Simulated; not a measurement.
Level of theory: DFT PBE, scalar-relativistic, plane waves, PAW. All cells share a 420 eV cutoff and Γ-centred k meshes spaced at most about 0.3 Å⁻¹ (about 0.25 or finer for metals, 2π included). No spin polarisation.

Temperature and zero-point effects are left out.

**Question.** Order these relaxed structures of Hf2Bi3O2 by energy, lowest first, with the energy over the lowest of them.
A. Space group Cmmm (No. 65), orthorhombic, a = 3.083 Å, b = 31.763 Å, c = 3.099 Å. Hf has 4 O at 2.27 Å, 4 Hf at 3.08–3.10 Å and 4 Bi at 3.35 Å; Bi on a site of symmetry m2m has 4 Bi at 3.08–3.10 Å, 1 O at 3.16 Å and 4 Hf at 3.35 Å; Bi on a site of symmetry mmm has 4 Bi at 3.08–3.10 Å; O has 4 Hf at 2.27 Å, 6 O at 3.08–3.11 Å and 1 Bi at 3.16 Å.
B. Space group Cmmm (No. 65), orthorhombic, a = 6.850 Å, b = 10.060 Å, c = 6.064 Å. Around Hf lie 2 O at 1.97 Å, 4 Bi at 3.03–3.04 Å and 2 Hf at 3.42 Å; Bi on a site of symmetry 2/m is surrounded by 2 Hf at 3.03 Å, 2 Bi at 3.42 Å and 4 O at 3.62 Å; Bi on a site of symmetry mmm has 4 Hf at 3.04 Å and 2 O at 3.49 Å; O has 2 Hf at 1.97 Å, 1 O at 3.08 Å and 7 Bi at 3.49–3.75 Å.
C. Space group P4mm (No. 99), tetragonal, a = 4.200 Å, c = 9.046 Å. Hf on its first site is surrounded by 8 Bi at 3.09–3.23 Å and 1 Hf at 3.29 Å; Hf on its second site has 4 O at 2.10 Å and 1 Hf at 3.29 Å; Bi on a site of symmetry 4mm is surrounded by 4 Hf at 3.09 Å and 4 O at 3.27 Å; around O lie 2 Hf at 2.10 Å, 4 O at 2.97 Å and 3 Bi at 3.21–3.27 Å; 1 more site not described.
D. Space group P-6m2 (No. 187), hexagonal, a = 5.538 Å, c = 7.865 Å. Hf on its first site is surrounded by 2 O at 1.98 Å and 6 Bi at 3.20 Å; Hf on its second site is surrounded by 2 O at 1.95 Å and 3 Bi at 3.20 Å; around Bi on its first site lie 3 Hf at 3.20 Å, 3 Bi at 3.20 Å and 6 O at 3.76 Å; O is surrounded by 2 Hf at 1.95–1.98 Å and 9 Bi at 3.74–3.76 Å; 2 more sites not described.

**Answer.** A (0 meV/atom), B (55 meV/atom), D (113 meV/atom), C (166 meV/atom). Counting Bi or Hf atoms around O (for each partner element, those within 1.25 times its shortest distance or 1.15 times the sum of covalent radii, where it is the nearest in units of that sum or under 1.3): A has O 4; B has O 2; D has O 2; C has O 2. All come from invented guesses.

Spin–orbit coupling, which can matter for Bi and Hf, is left out. In Cmmm at 21.7 Å³/atom, Cmmm at 29.8 Å³/atom, P-6m2, P4mm an odd number of electrons in the primitive cell allows no gap without spin; a larger cell or a magnetic state could open one. A magnetic state wasn't ruled out in cells without spin, among them Cmmm at 21.7 Å³/atom, Cmmm at 29.8 Å³/atom, P-6m2, P4mm. Cells relaxed within their symmetry can be saddle points. Some candidate types were left out of the draw beforehand, so a known form may be missing.
